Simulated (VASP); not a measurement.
# Si3S (Fm-3m) in VASP: a series of runs

Runs on Si3S. Level: r2SCAN. Tasks: single point.

Everything below comes from runs of VASP 6.6.1. Logs are shortened: lines on timing, memory, paths and dates and some standing lists are left out, and cuts for length are marked.

## 1. Starting point

The structure is cubic, space group Fm-3m (No. 225). The conventional cell has a = 6.697 Å, b = 6.697 Å, c = 6.697 Å, α = 90.00°, β = 90.00°, γ = 90.00°. Around Si (site symmetry m-3m) lie 8 Si at 2.90 Å. Around Si (site symmetry -43m) lie 4 Si at 2.90 Å and 4 S at 2.90 Å. S (site symmetry m-3m) is surrounded by 8 Si at 2.90 Å.

The cell was built by a generator and needn't be a form met in nature.

## 2. Single point, r2SCAN

Input file POSCAR:

```
Si3S
1.0
    0.0000000000      3.3482776028      3.3482776028
    3.3482776028      0.0000000000      3.3482776028
    3.3482776028      3.3482776028      0.0000000000
Si S
3 1
Direct
    0.5000000000      0.5000000000      0.5000000000
    0.2500000000      0.2500000000      0.2500000000
    0.7500000000      0.7500000000      0.7500000000
    0.0000000000      0.0000000000      0.0000000000
```

Input file INCAR.step1:

```
PREC = Accurate
ENCUT = 520
ISMEAR = 0
SIGMA = 0.1
LREAL = F
LASPH = T
NELM = 100
NBANDS = 17
GGA = PE
ALGO = Normal
EDIFF = 1E-4
LWAVE = T
LCHARG = F
```

Input file INCAR.step2:

```
PREC = Accurate
ENCUT = 520
EDIFF = 1E-6
ISMEAR = 0
SIGMA = 0.1
LREAL = F
LASPH = T
NELM = 100
ALGO = Normal
ISIF = 2
LWAVE = F
LCHARG = T
METAGGA = R2SCAN
LMIXTAU = T
LELF = T
LVHAR = T
NBANDS = 17
ISTART = 1
```

Input file KPOINTS:

```
Automatic mesh
0
Gamma
  6 6 6
```

Potentials or basis: VASP PAW PBE potentials, release 64 (Si, S).

Command:

```
$ cat potpaw_PBE.64/Si/POTCAR potpaw_PBE.64/S/POTCAR > POTCAR
$ cp INCAR.step1 INCAR
$ mpirun -np 1 vasp_std > vasp.out
$ cp INCAR.step2 INCAR
$ mpirun -np 1 vasp_std > vasp.out
```

OUTCAR:

```text
PREC = Accurate
   ENCUT = 520
   EDIFF = 1E-6
   ISMEAR = 0
   LREAL = F
   LASPH = T
   NELM = 100
   ISIF = 2
   METAGGA = R2SCAN
   ISTART = 1

 ion  position               nearest neighbor table
   1  0.500  0.500  0.500-   2 2.90   3 2.90   2 2.90   2 2.90   2 2.90   3 2.90   3 2.90   3 2.90

   2  0.250  0.250  0.250-   1 2.90   4 2.90   4 2.90   4 2.90   4 2.90   1 2.90   1 2.90   1 2.90

   3  0.750  0.750  0.750-   1 2.90   4 2.90   1 2.90   1 2.90   1 2.90   4 2.90   4 2.90   4 2.90

   4  0.000  0.000  0.000-   2 2.90   3 2.90   3 2.90   3 2.90   3 2.90   2 2.90   2 2.90   2 2.90

  LATTYP: Found a face centered cubic cell.
 ALAT       =     6.6965552056

  Lattice vectors:

 A1 = (   0.0000000000,   3.3482776028,   3.3482776028)
 A2 = (   3.3482776028,   0.0000000000,   3.3482776028)
 A3 = (   3.3482776028,   3.3482776028,   0.0000000000)

Analysis of symmetry for initial positions (statically):
=====================================================================
 Subroutine PRICEL returns:
 Original cell was already a primitive cell.

 Routine SETGRP: Setting up the symmetry group for a
 face centered cubic supercell.

 Subroutine GETGRP returns: Found 48 space group operations
 (whereof 48 operations were pure point group operations)
 out of a pool of 48 trial point group operations.

The static configuration has the point symmetry O_h .

Analysis of symmetry for dynamics (positions and initial velocities):
=====================================================================
 Subroutine PRICEL returns:
 Original cell was already a primitive cell.

 Routine SETGRP: Setting up the symmetry group for a
 face centered cubic supercell.

 Subroutine GETGRP returns: Found 48 space group operations
 (whereof 48 operations were pure point group operations)
 out of a pool of 48 trial point group operations.

The dynamic configuration has the point symmetry O_h .

 Subroutine INISYM returns: Found 48 space group operations
 (whereof 48 operations are pure point group operations),
 and found     1 'primitive' translations

----------------------------------------------------------------------------------------

                                     Primitive cell

  volume of cell :      75.0748

  direct lattice vectors                    reciprocal lattice vectors
     0.000000000  3.348277603  3.348277603    -0.149330509  0.149330509  0.149330509
     3.348277603  0.000000000  3.348277603     0.149330509 -0.149330509  0.149330509
     3.348277603  3.348277603  0.000000000     0.149330509  0.149330509 -0.149330509

  length of vectors
     4.735179596  4.735179596  4.735179596     0.258648029  0.258648029  0.258648029

  position of ions in fractional coordinates (direct lattice)
     0.500000000  0.500000000  0.500000000
     0.250000000  0.250000000  0.250000000
     0.750000000  0.750000000  0.750000000
     0.000000000  0.000000000  0.000000000

  ion indices of the primitive-cell ions
   primitive index   ion index
                 1           1
                 2           2
                 3           3
                 4           4

----------------------------------------------------------------------------------------

 KPOINTS: Automatic mesh

Automatic generation of k-mesh.
 Grid dimensions read from file:
 generate k-points for:    6    6    6

 Generating k-lattice:

  Cartesian coordinates                     Fractional coordinates (reciprocal lattice)
    -0.024888418  0.024888418  0.024888418     0.166666667  0.000000000  0.000000000
     0.024888418 -0.024888418  0.024888418     0.000000000  0.166666667  0.000000000
     0.024888418  0.024888418 -0.024888418     0.000000000  0.000000000  0.166666667

  Length of vectors
     0.043108005  0.043108005  0.043108005

  Shift w.r.t. Gamma in fractional coordinates (k-lattice)
     0.000000000  0.000000000  0.000000000

 Subroutine IBZKPT returns following result:
 ===========================================

 Found     16 irreducible k-points:

 Following reciprocal coordinates:
            Coordinates               Weight
  0.000000  0.000000  0.000000      1.000000
  0.166667  0.000000  0.000000      8.000000
  0.333333  0.000000  0.000000      8.000000
  0.500000  0.000000  0.000000      4.000000
  0.166667  0.166667  0.000000      6.000000
  0.333333  0.166667  0.000000     24.000000
[... 8 lines left out ...]
 -0.333333  0.333333  0.166667     24.000000
 -0.333333  0.500000  0.166667     12.000000
   k-points           NKPTS =     16   k-points in BZ     NKDIM =     16   number of bands    NBANDS=     17
   number of dos      NEDOS =    301   number of ions     NIONS =      4
   total plane-waves  NPLWV =  46656
   dimension x,y,z NGX =    36 NGY =   36 NGZ =   36
   dimension x,y,z NGXF=    72 NGYF=   72 NGZF=   72
   ions per type =               3   1
   NGX,Y,Z   is equivalent  to a cutoff of  12.64, 12.64, 12.64 a.u.
   NGXF,Y,Z  is equivalent  to a cutoff of  25.28, 25.28, 25.28 a.u.
 SYSTEM =  unknown system
   PREC   = accura    normal or accurate (medium, high low for compatibility)
   ISTART =      1    job   : 0-new  1-cont  2-samecut
   ICHARG =      0    charge: 1-file 2-atom 10-const
   ISPIN  =      1    spin polarized calculation?
   LNONCOLLINEAR =      F non collinear calculations
   LSORBIT =      F    spin-orbit coupling
   LASPH  =      T    aspherical Exc in radial PAW
   ENCUT  =  520.0 eV  38.22 Ry    6.18 a.u.   8.80  8.80  8.80*2*pi/ulx,y,z
   NELM   =    100;   NELMIN=  2; NELMDL=  0     # of ELM steps
   EDIFF  = 0.1E-05   stopping-criterion for ELM
   LREAL  =      F    real-space projection
   EDIFFG = 0.1E-04   stopping-criterion for IOM
   NSW    =      0    number of steps for IOM
   IBRION =     -1    ionic relax: 0-MD 1-quasi-New 2-CG
   NFREE  =      0    steps in history (QN), initial steepest desc. (CG)
   ISIF   =      2    stress and relaxation
   ISYM   =      2    0-nonsym 1-usesym 2-fastsym
   POTIM  = 0.5000    time-step for ionic-motion
   TEBEG  =    0.0;   TEEND  =   0.0 temperature during run
   PSTRESS=    0.0 pullay stress
   NELECT =      18.0000    total number of electrons
   NUPDOWN=      -1.0000    fix difference up-down
   EMIN   =  10.00;   EMAX   =-10.00  energy-range for DOS
   EFERMI =   0.00;   METHOD = LEGACY
   ISMEAR =     0;   SIGMA  =   0.10  broadening in eV -4-tet -1-fermi 0-gaus
   EFERMI_NEDOS =   21; number of points for ismear=-14 and -15
   IALGO  =     38    algorithm
   IMIX   =      4    mixing-type and parameters
     AMIX     =   0.40;   BMIX     =  1.00
     AMIX_MAG =   1.60;   BMIX_MAG =  1.00
  volume/ion in A,a.u.               =      18.77       126.66
  Fermi-wavevector in a.u.,A,eV,Ry     =   1.017031  1.921910 14.073215  1.034352
  Thomas-Fermi vector in A             =   2.150409
   LORBIT       =      0    0 simple, 1 ext, 2 COOP (PROOUT), +10 PAW based schemes
   METAGGA = R2SCAN    functional components
   LHFCALC =     F    Hartree Fock is set to
   AEXX    =    0.0000 exact exchange contribution
   IVDW    =     0    specifies the selected vdW correction
   LEPSILON=     F    determine dielectric tensor
   LRPA    =     F    only Hartree local field effects (RPA)
 non-spin polarized calculation
 Gauss-broadening in eV      SIGMA  =   0.10
  energy-cutoff  :      520.00
  volume of cell :       75.07
 maximum number of plane-waves:      2085
   NGX = 17   NGY = 17   NGZ = 17

 number of electron      17.9999999 magnetization

 Free energy of the ion-electron system (eV)
  ---------------------------------------------------
  ext. energy  EPLUGINS =         0.00000000
  ---------------------------------------------------
  free energy    TOTEN  =       -30.51587494 eV

  energy without entropy =      -30.50198939  energy(sigma->0) =      -30.50893216

 E-fermi :   6.5516     XC(G=0): -10.7609

 val. band max:        6.5038662468   @ k =   0.1667   0.0000   0.0000
 cond. band min:       6.5955097233   @ k =   0.5000   0.3333   0.0000
 fundamental gap:      0.0916434765
 Fermi energy:         6.5515889804

 k-point     1 :       0.0000    0.0000    0.0000
  band No.  band energies     occupation
      1      -8.0255      2.00000
      2      -2.2864      2.00000
      3       2.0884      2.00000
      4       2.9514      2.00000
      5       2.9514      2.00000
      6       2.9514      2.00000
[... 9 lines left out ...]
     16      13.8770      0.00000
     17      13.8770      0.00000

 k-point     2 :       0.1667    0.0000    0.0000
  band No.  band energies     occupation
      1      -7.8474      2.00000
      2      -2.5514      2.00000
      3       1.0142      2.00000
      4       2.7008      2.00000
      5       2.7009      2.00000
      6       3.1391      2.00000
[... 9 lines left out ...]
     16      12.3802      0.00000
     17      13.4930      0.00000

 k-point     3 :       0.3333    0.0000    0.0000
  band No.  band energies     occupation
      1      -7.4114      2.00000
      2      -3.2001      2.00000
      3      -0.2513      2.00000
      4       2.2426      2.00000
      5       2.4301      2.00000
      6       2.4301      2.00000
[... 9 lines left out ...]
     16      11.7666      0.00000
     17      14.1691      0.00000

 k-point     4 :       0.5000    0.0000    0.0000
  band No.  band energies     occupation
      1      -7.1258      2.00000
      2      -3.6254      2.00000
      3      -0.6492      2.00000
      4       1.8564      2.00000
      5       2.3565      2.00000
      6       2.3565      2.00000
[... 9 lines left out ...]
     16      13.1453      0.00000
     17      16.6237      0.00000

 k-point     5 :       0.1667    0.1667    0.0000
  band No.  band energies     occupation
      1      -7.7894      2.00000
      2      -2.5816      2.00000
      3       1.2215      2.00000
      4       2.0486      2.00000
      5       2.0486      2.00000
      6       2.4670      2.00000
[... 9 lines left out ...]
     16      12.8366      0.00000
     17      12.8366      0.00000

 k-point     6 :       0.3333    0.1667    0.0000
  band No.  band energies     occupation
      1      -7.4394      2.00000
      2      -2.9503      2.00000
      3      -0.1743      2.00000
      4       1.2168      2.00000
      5       1.6599      2.00000
      6       2.9779      2.00000
[... 9 lines left out ...]
     16      12.4521      0.00000
     17      12.7822      0.00000

 k-point     7 :       0.5000    0.1667    0.0000
  band No.  band energies     occupation
      1      -7.0773      2.00000
      2      -3.3454      2.00000
      3      -1.1137      2.00000
      4       0.6991      2.00000
      5       1.6998      2.00000
      6       3.2075      2.00000
[... 9 lines left out ...]
     16      12.6422      0.00000
     17      15.0772      0.00000

 k-point     8 :      -0.3333    0.1667    0.0000
  band No.  band energies     occupation
      1      -7.1709      2.00000
      2      -3.2445      2.00000
      3      -1.0862      2.00000
      4       0.9525      2.00000
      5       2.1416      2.00000
      6       2.9283      2.00000
[... 9 lines left out ...]
     16      12.3379      0.00000
     17      14.9082      0.00000
[... 43 lines left out ...]
      1      -6.9565      2.00000
      2      -2.8898      2.00000
      3      -1.4482      2.00000
      4      -0.3468      2.00000
      5       1.0239      2.00000
      6       2.4468      2.00000
[... 9 lines left out ...]
     16      12.2216      0.00000
     17      13.8277      0.00000

 k-point    12 :      -0.3333    0.3333    0.0000
  band No.  band energies     occupation
      1      -6.9287      2.00000
      2      -2.7637      2.00000
      3      -2.1726      2.00000
      4      -0.0817      2.00000
      5       1.3986      2.00000
      6       4.3128      2.00000
[... 9 lines left out ...]
     16      13.0291      0.00000
     17      15.4044      0.00000

 k-point    13 :       0.5000    0.5000    0.0000
  band No.  band energies     occupation
      1      -6.8817      2.00000
      2      -2.8944      2.00000
      3      -1.3084      2.00000
      4      -0.0613      2.00000
      5       0.7849      2.00000
      6       0.7849      2.00000
[... 9 lines left out ...]
     16      12.8418      0.00000
     17      13.8220      0.00000

 k-point    14 :       0.5000    0.3333    0.1667
  band No.  band energies     occupation
      1      -7.1166      2.00000
      2      -3.0064      2.00000
      3      -1.1098      2.00000
      4      -0.2274      2.00000
      5       2.4333      2.00000
      6       3.0499      2.00000
[... 9 lines left out ...]
     16      12.2240      0.00000
     17      14.0104      0.00000

 k-point    15 :      -0.3333    0.3333    0.1667
  band No.  band energies     occupation
      1      -6.9284      2.00000
      2      -2.8949      2.00000
      3      -1.7809      2.00000
      4      -0.7332      2.00000
      5       2.8013      2.00000
      6       2.9171      2.00000
[... 9 lines left out ...]
     16      12.7256      0.00000
     17      15.7364      0.00000

 k-point    16 :      -0.3333    0.5000    0.1667
  band No.  band energies     occupation
      1      -6.8611      2.00000
      2      -2.5326      2.00000
      3      -1.7700      2.00000
      4      -1.4633      2.00000
      5       2.1350      2.00000
      6       2.7961      2.00000
[... 9 lines left out ...]
     16      12.2680      0.00000
     17      15.2049      0.00000

------------------------ aborting loop because EDIFF is reached ----------------------------------------

  FORCE on cell =-STRESS in cart. coord.  units (eV):
  Direction    XX          YY          ZZ          XY          YZ          ZX
  --------------------------------------------------------------------------------------
  -------------------------------------------------------------------------------------
  Total       -5.4364228     -5.4364228     -5.4364228      0.0000000      0.0000000     -0.0000000
  in kB     -116.0190860   -116.0190860   -116.0190860      0.0000000      0.0000000     -0.0000000
  external PRESSURE =    -116.0190860 kB  Pullay stress =       0.0000000 kB

 VOLUME and BASIS-vectors are now :
 -----------------------------------------------------------------------------
  energy-cutoff  :      520.00
  volume of cell :       75.07
      direct lattice vectors                 reciprocal lattice vectors
     0.000000000  3.348277603  3.348277603    -0.149330509  0.149330509  0.149330509
     3.348277603  0.000000000  3.348277603     0.149330509 -0.149330509  0.149330509
     3.348277603  3.348277603  0.000000000     0.149330509  0.149330509 -0.149330509

 POSITION                                       TOTAL-FORCE (eV/Angst)
 -----------------------------------------------------------------------------------
      3.34828      3.34828      3.34828         0.000000      0.000000      0.000000
      1.67414      1.67414      1.67414        -0.000000     -0.000000     -0.000000
      5.02242      5.02242      5.02242         0.000000      0.000000     -0.000000
      0.00000      0.00000      0.00000         0.000000      0.000000      0.000000
 -----------------------------------------------------------------------------------
    total drift:                               -0.000000      0.000000      0.000000

  FREE ENERGIE OF THE ION-ELECTRON SYSTEM (eV)
  ---------------------------------------------------
  free  energy   TOTEN  =       -30.5158749411 eV

  energy  without entropy=      -30.5019893868  energy(sigma->0) =      -30.50893216
```

Run time: 2.4 min. Hardware: 1 thread of AMD EPYC 7R43 (Zen 3), shared host; peak memory 0.17 GiB.

What came out:

```
Free energy            : -30.5159 eV
Pressure               : -11.6 GPa
Band gap on the k mesh : none (metal or under the smearing width)
```

Caveat: the PAW data sets were made with another functional, which shifts forces and pressure a little.

## 3. Single point, r2SCAN

This run uses another cell than the first one, of 14.21 Å³/atom, 0.757 times its volume.

Input file POSCAR:

```
Si3S
1.0
    0.0000000000      3.0516932979      3.0516932979
    3.0516932979      0.0000000000      3.0516932979
    3.0516932979      3.0516932979      0.0000000000
Si S
3 1
Direct
    0.5000000000      0.5000000000      0.5000000000
    0.2500000000      0.2500000000      0.2500000000
    0.7500000000      0.7500000000      0.7500000000
    0.0000000000      0.0000000000      0.0000000000
```

Input file INCAR.step1:

```
SYSTEM = Si3S
ALGO = Normal
EDIFF = 1E-4
ENCUT = 520
GGA = PE
ISMEAR = 0
LASPH = .TRUE.
LCHARG = .FALSE.
LREAL = .FALSE.
LWAVE = .TRUE.
NBANDS = 17
NELM = 100
PREC = Accurate
SIGMA = 0.1
```

Input file INCAR.step2:

```
SYSTEM = Si3S
ALGO = Normal
EDIFF = 1E-6
ENCUT = 520
ISIF = 2
ISMEAR = 0
ISTART = 1
LASPH = .TRUE.
LCHARG = .TRUE.
LELF = .TRUE.
LMIXTAU = .TRUE.
LREAL = .FALSE.
LVHAR = .TRUE.
LWAVE = .FALSE.
METAGGA = R2SCAN
NBANDS = 17
NELM = 100
PREC = Accurate
SIGMA = 0.1
```

Input file KPOINTS:

```
k-points
0
G
  4 4 4
  0 0 0
```

Potentials or basis: VASP PAW PBE potentials, release 64 (Si, S).

Command:

```
$ cat potpaw_PBE.64/Si/POTCAR potpaw_PBE.64/S/POTCAR > POTCAR
$ cp INCAR.step1 INCAR
$ mpirun -np 1 vasp_std > vasp.out
$ cp INCAR.step2 INCAR
$ mpirun -np 1 vasp_std > vasp.out
```

Run time: 43 s. Hardware: 1 thread of AMD EPYC 7R43 (Zen 3), shared host; peak memory 0.15 GiB.

It converged, with:

| Item | Value |
| --- | --- |
| Free energy | -31.4723 eV |
| Pressure | -0.1 GPa |
| Band gap on the k mesh | none (metal or under the smearing width) |

Levels at points of the mesh, in eV from the Fermi level:
```
           k point  band 7  band 8  band 9  band 10  band 11  band 12
(0.00, 0.00, 0.00)   -3.11   -3.11   -3.11    -1.23    -1.23    -1.23
(0.50, 0.00, 0.00)   -4.08   -4.08    0.07     1.84     2.11     2.11
(0.50, 0.50, 0.00)    0.44    0.44    0.80     2.98     3.15     3.15
```

Caveat: the k mesh is coarse (spacing up to 0.45 Å⁻¹), so the values aren't converged; the PAW data sets were made with another functional, which shifts forces and pressure a little.
